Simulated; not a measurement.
Input

```yaml
crystal:
  lattice:
    - [2.7976948008, 0.0, 0.0]
    - [-1.3988474004, 2.4228747696, 0.0]
    - [0.0, 0.0, 9.253426898]
  atoms:
    - { symbol: Pd, position: [1.0, 0.0, 1.0], spin: 0.5 }
    - { symbol: Pd, position: [1.0, 0.0, 0.5], spin: 0.5 }
    - { symbol: Pd, position: [0.3333333333, 0.6666666667, 0.25], spin: 0.5 }
    - { symbol: Pd, position: [0.6666666667, 0.3333333333, 0.75], spin: 0.5 }
hamiltonian:
  xc: revpbe
  pseudopotentials:
    kind: paw
    paw:
      Pd: "pseudopotentials/Pd.paw"
basis:
  ecutwfc: 420
  fft_grid_basis: typed
kpoints:
  mp_grid: { grid: [17, 17, 5], shift: [0, 0, 0] }
magnetization:
  spin_polarized: true
scf:
  occupations: { method: fermi_dirac, width: 0.05 }
output:
  write_density: true
  write_potential: true
  elf: true
  volumetric_format: npy
```

and its output:

```
Engine: dft, x86_64-unknown-linux-gnu
Pseudopotentials: kind: paw
Pseudopotential: Pd, paw, valence charge 18, recommended cutoff 420 eV (normal) 
Functional definition: revPBE
  parameter kappa = 1.245
  parameter beta = 0.06672455060314922
  exchange = pbe_x(kappa = kappa, mu = beta*pi^2/3)
  correlation = pbe_c(beta = beta)
Crystal: 4 atoms, lattice volume = 62.724 Å³
Basis set: ecut = 420 eV, 1243 PW (Γ)
Bands: 45, of which v1, the nominal top of the filled ones, is band 36 counted from 1 (35 counted from 0)
Symmetry: 24 space group operations
Space group: P63/mmc (ITA 194), of the structure as read, at distance tolerance 4.0e-5 Å
Magnetic group: BNS 194.263 (UNI 1493), of the structure as read, at distance tolerance 4.0e-5 Å
k-points: 99 of 1445
Non-local potential: Pd, projectors of the file, l = 0: 2, l = 1: 2, l = 2: 2, l = 3: 1
PAW form: soft (Blöchl's): semilocal exchange-correlation on the pseudo side does not see the compensation charge
PAW frozen core: Pd, regenerated for the run's functional, and the local potential with it (the file was generated under x = pbe(κ = 0.804, μ = 0.2195149727645171), c = pbe(β = 0.06672455060314922))
PAW one-centre angular grid: Pd, 590 points (default); XC on 64 Gauss nodes
Initial density: superposition of atomic densities (chi_scale 0.1, normalization cell)
Starting moments: Σ|m| = 2 μB on 4 of 4 sites
Initial wavefunctions: pseudopotential atomic-orbital guess
Functional: x = revpbe(κ = 1.245, μ = 0.2195149727645171), c = pbe(β = 0.06672455060314922)
SCF iter   1: F=—  HF=-27916.707345 eV  |F-HF|=—  |Δ(HF+E_count)|=         —  Δρ=7.81e-2 (↑7.81e-2 ↓6.74e-2)  dr2=1.36e1  dr2_m=4.94e-2  M=1.531 μB ∫|m|=1.561 μB  β_m=0.30  ethr=3.10e-3  ⟨swp⟩=6.2  Hψ=34147  notcnv=0  defer=85
spin=Collinear: Kerker preconditioning applied to the charge; magnetization (m = ρ↑ − ρ↓) channel mixes plain (no charge-response kernel on spin).
SCF iter   2: F=—  HF=-27914.417800 eV  |F-HF|=—  |Δ(HF+E_count)|=    2.29e0  Δρ=4.48e-2 (↑4.48e-2 ↓3.98e-2)  dr2=4.59e0  dr2_m=2.34e-2  M=1.520 μB ∫|m|=1.571 μB  β_m=0.30  ethr=3.10e-3  ⟨swp⟩=2.0  Hψ=15222  notcnv=0  defer=451
spin-set hold released at iteration 2 (site moments show no strong build): the magnetisation degrees of freedom join the quasi-Newton model from the next iteration; the mixer history was kept
SCF iter   3: F=—  HF=-27913.339246 eV  |F-HF|=—  |Δ(HF+E_count)|=    1.08e0  Δρ=1.70e-2 (↑1.25e-2 ↓1.70e-2)  dr2=2.11e-1  dr2_m=1.09e-2  M=1.516 μB ∫|m|=1.580 μB  β_m=0.30  ethr=3.10e-3  ⟨swp⟩=2.4  Hψ=14311  notcnv=0  defer=451
SCF iter   4: F=—  HF=-27913.351628 eV  |F-HF|=—  |Δ(HF+E_count)|=   1.24e-2  Δρ=6.81e-3 (↑5.34e-3 ↓6.81e-3)  dr2=2.40e-2  dr2_m=1.42e-2  M=1.535 μB ∫|m|=1.593 μB  β_m=0.41  ethr=2.93e-4  ⟨swp⟩=2.0  Hψ=17272  notcnv=0  defer=540
SCF iter   5: F=—  HF=-27913.362244 eV  |F-HF|=—  |Δ(HF+E_count)|=   1.06e-2  Δρ=4.21e-3 (↑3.41e-3 ↓4.21e-3)  dr2=7.55e-3  dr2_m=6.20e-3  M=1.515 μB ∫|m|=1.587 μB  β_m=0.63  ethr=3.33e-5  ⟨swp⟩=1.7  Hψ=10463  notcnv=0  defer=540
SCF iter   6: F=—  HF=-27913.369187 eV  |F-HF|=—  |Δ(HF+E_count)|=   6.94e-3  Δρ=3.05e-3 (↑1.70e-3 ↓3.05e-3)  dr2=1.76e-2  dr2_m=8.68e-4  M=1.494 μB ∫|m|=1.585 μB  β_m=0.59  ethr=1.05e-5  ⟨swp⟩=2.1  Hψ=12320  notcnv=0  defer=540
SCF iter   7: F=—  HF=-27913.368923 eV  |F-HF|=—  |Δ(HF+E_count)|=   2.64e-4  Δρ=3.12e-4 (↑2.77e-4 ↓3.12e-4)  dr2=1.52e-4  dr2_m=2.22e-6  M=1.481 μB ∫|m|=1.582 μB  β_m=0.79  ethr=1.05e-5  ⟨swp⟩=1.7  Hψ=10123  notcnv=0  defer=540
SCF iter   8: F=—  HF=-27913.369012 eV  |F-HF|=—  |Δ(HF+E_count)|=   8.85e-5  Δρ=8.42e-5 (↑8.42e-5 ↓7.96e-5)  dr2=1.27e-5  dr2_m=6.43e-7  M=1.481 μB ∫|m|=1.583 μB  β_m=0.90  ethr=2.12e-7  ⟨swp⟩=2.3  Hψ=11087  notcnv=0  defer=540
SCF iter   9: F=—  HF=-27913.369014 eV  |F-HF|=—  |Δ(HF+E_count)|=   2.49e-6  Δρ=2.30e-5 (↑2.30e-5 ↓2.13e-5)  dr2=5.62e-7  dr2_m=9.37e-8  M=1.482 μB ∫|m|=1.584 μB  β_m=0.95  ethr=1.76e-8  ⟨swp⟩=1.9  Hψ=9897  notcnv=0  defer=540
SCF iter  10: F=—  HF=-27913.369014 eV  |F-HF|=—  |Δ(HF+E_count)|=   1.76e-7  Δρ=5.20e-6 (↑3.21e-6 ↓5.20e-6)  dr2=1.15e-8  dr2_m=6.93e-9  M=1.482 μB ∫|m|=1.585 μB  β_m=0.97  ethr=1.39e-10  ⟨swp⟩=8.0  Hψ=27222  notcnv=0
SCF iter  11: F=—  HF=-27913.369014 eV  |F-HF|=—  |Δ(HF+E_count)|=   8.90e-9  Δρ=2.57e-6 (↑1.89e-6 ↓2.57e-6)  dr2=2.66e-9  dr2_m=2.48e-9  M=1.482 μB ∫|m|=1.585 μB  β_m=0.99  ethr=1.59e-11  ⟨swp⟩=2.1  Hψ=17105  notcnv=0
SCF iter  12: F=-27913.369014 eV  HF=-27913.369014 eV  |F-HF|=2.36e-10  |Δ(HF+E_count)|=   2.25e-9  Δρ=1.29e-6 (↑7.28e-7 ↓1.29e-6)  dr2=6.14e-10  dr2_m=4.97e-10  M=1.482 μB ∫|m|=1.585 μB  ethr=3.70e-12  ⟨swp⟩=2.0  Hψ=16959  notcnv=0
SCF 1 converged in 12 iterations: F = -27913.369014 eV  dr2 = 6.14e-10
SCF converged after 12 iterations
Magnetization: 1.4823 μB (36.7411 up, 35.2589 down)
Absolute magnetization: 1.5850 μB (∫|ρ↑−ρ↓|, with the PAW one-centre terms)
Spin contamination: 0.0050 ħ² per cell (⟨S²⟩ above its minimum at these occupations)
Per-site moments (μB) at R_I (Å): [(0.37849884828639313, 1.1540491053470412), (0.3784988482863934, 1.1540491053470412), (0.385641213395303, 1.1540491053470412), (0.38564121339530283, 1.1540491053470412)]
Free energy (F): -27913.369014 eV
Harris-Foulkes:  -27913.369014 eV  (|F-HF|=2.36e-10)
Internal energy: -27913.305984 eV  (E = F + TS)
E sigma→0 (E₀):  -27913.337499 eV
Entropy (-TS):   -0.063030 eV (-15.758 meV/atom)
Fermi energy:    18.346728 eV
--- Per-component energies (eV) ---
  E_band       = -637.912833
  E_kinetic    = 2051.574971
  E_local      = -7340.084429  (includes V_loc(G=0)·N_el)
  E_nonlocal   = 866.962420
  E_hartree    = 2972.029566
  E_xc         = -673.717439
  E_vxc        = -844.135792  (∫ρ·V_xc dr)
  E_paw        = -15022.843453  (= ΣΔE_a)
  E_vpaw       = -1316.291699  (= ΣTr[D̂ρ^β])
  E_aug_tail   = 0.000827  (compensation charges beyond the density's cutoff)
  E_ewald      = -10766.915800
  E_core_change = -0.312647  (= ΣΔE_core)
  E_smearing   = -0.063030  (= −TS)
  E_closure    = 0.000000  (closes the sum)
  Σ components = -27913.369014   (vs F -27913.369014, Δ=0.00e0)
--- Band table (eV; the first three rows and the last of 198) ---
  k-point 0 ↑: bands = ["-65.7755", "-65.7642", "-65.7427", "-65.7314", "-31.6237", "-31.4851", "-31.4477", "-31.3787", "-31.3787", "-31.3622", "-31.3622", "-31.3494", "-31.3494", "-31.3329", "-31.3329", "-31.3066", "11.6488", "13.2094", "13.2179", "13.3801", "15.5272", "15.5844", "15.5914", "15.5914", "15.6122", "15.6122", "15.6246", "15.8563", "15.8563", "15.9184", "15.9184", "16.8317", "16.8317", "17.2389", "17.2389", "17.5410", "17.5410", "18.0516", "18.0516", "19.3791", "24.9063", "31.9499", "32.0628", "35.1068", "35.1744"]
  k-point 1 ↑: bands = ["-65.7746", "-65.7657", "-65.7412", "-65.7322", "-31.6162", "-31.5184", "-31.4142", "-31.3777", "-31.3777", "-31.3651", "-31.3651", "-31.3465", "-31.3465", "-31.3339", "-31.3339", "-31.3144", "11.7337", "12.8162", "13.3958", "13.4247", "15.3859", "15.5029", "15.6092", "15.6092", "15.6329", "15.6329", "15.8295", "15.8295", "15.8874", "15.8874", "16.1625", "16.8704", "16.8704", "17.1858", "17.1858", "17.6132", "17.6132", "18.0130", "18.0130", "18.9601", "25.4519", "30.2142", "33.5879", "35.1806", "35.2909"]
  k-point 2 ↑: bands = ["-65.7723", "-65.7690", "-65.7379", "-65.7345", "-31.5943", "-31.5604", "-31.3747", "-31.3747", "-31.3716", "-31.3702", "-31.3702", "-31.3414", "-31.3414", "-31.3369", "-31.3369", "-31.3369", "11.9807", "12.3629", "13.4342", "13.4657", "15.3768", "15.4408", "15.6546", "15.6546", "15.6759", "15.6759", "15.7817", "15.7817", "15.8165", "15.8165", "16.9657", "16.9657", "17.0246", "17.0805", "17.0805", "17.7591", "17.7591", "17.9066", "17.9066", "18.0348", "26.7597", "28.4173", "34.6705", "35.3203", "35.3973"]
  k-point 98 ↓: bands = ["-65.4163", "-65.4162", "-65.4002", "-65.4001", "-31.2676", "-31.2657", "-31.2512", "-31.2434", "-31.2147", "-31.2058", "-31.1964", "-31.1830", "-31.0988", "-31.0958", "-31.0817", "-31.0703", "14.3943", "14.4120", "14.7564", "14.7927", "14.9770", "15.0281", "15.1856", "15.2684", "15.8171", "15.8428", "15.8832", "15.9827", "16.7746", "16.8212", "17.3077", "17.3605", "18.1136", "18.2047", "18.3406", "18.3665", "23.8809", "23.9744", "24.5008", "24.5306", "25.5815", "25.9674", "27.6436", "27.7034", "28.7682"]
```

Run time: the run behind this (4 atoms in its input) took 7.2 s (wall time) on 2 threads of AMD EPYC 9R45 (Zen 5). The host was shared, so the time is rough. The program was a development build.
